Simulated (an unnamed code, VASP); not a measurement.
GaN in VASP and in the unnamed code

```
Ga N
1.0
     0.00000    2.24909    2.24909
     2.24909    0.00000    2.24909
     2.24909    2.24909    0.00000
Ga N
1 1
Cartesian
  0.0000 0.0000 0.0000
  1.1245 1.1245 1.1245
```

The cell was built by a generator and needn't be a form met in nature.

Alike in both runs: functional r2SCAN; k mesh 10 × 10 × 10; occupations gaussian, width 0.02 eV; no spin polarisation.

The unnamed code relaxed the structure, and its values are those at the end. VASP's run is a single point on that final structure, the one shown.

|  | VASP | unnamed code |
| --- | --- | --- |
| version | VASP 6.6.1 | unnamed code |
| potentials or method | VASP PAW PBE potentials, release 64 (Ga_d, N) | scalar-relativistic, plane waves, PAW |
| plane-wave cutoff (eV) | 520 | 500 |
| valence electrons in the cell | 18 | 18 |

The unnamed code gave:

```
gap on the k mesh at the Fermi level (eV) : 2.17
least direct gap on the mesh (eV)         : 2.17
pressure (GPa)                            : 0.0
```

**Question.** Which values does VASP return?

**Answer.** gap on the k mesh at the Fermi level (eV): 2.16; least direct gap on the mesh (eV): 2.16; pressure (GPa): 1.0.

Caveats: the PAW data sets were made with another functional, which shifts forces and pressure a little (VASP). r2SCAN opens gaps a little over a GGA but as a rule still falls short of measured ones.

Time and hardware:

|  | VASP | unnamed code |
| --- | --- | --- |
| wall time | not given | 4.4 s |
| run on | 1 core | 2 threads |
| processor | Intel Xeon 6975P-C (Granite Rapids) | AMD EPYC 7R13 (Zen 3) |
| launch command | `mpirun -np 1 vasp_std > vasp.out` | `dft run input.yaml --threads 2 --pin off --max-ram 32768MiB --backend cpu --events-out ev --progress --plain --runs-dir out` |

Each run was timed once on a shared host, so it is rough. The unnamed code's time covers its whole relaxation, of 4 steps. The unnamed code was a development build. These times show the scale of the cost.
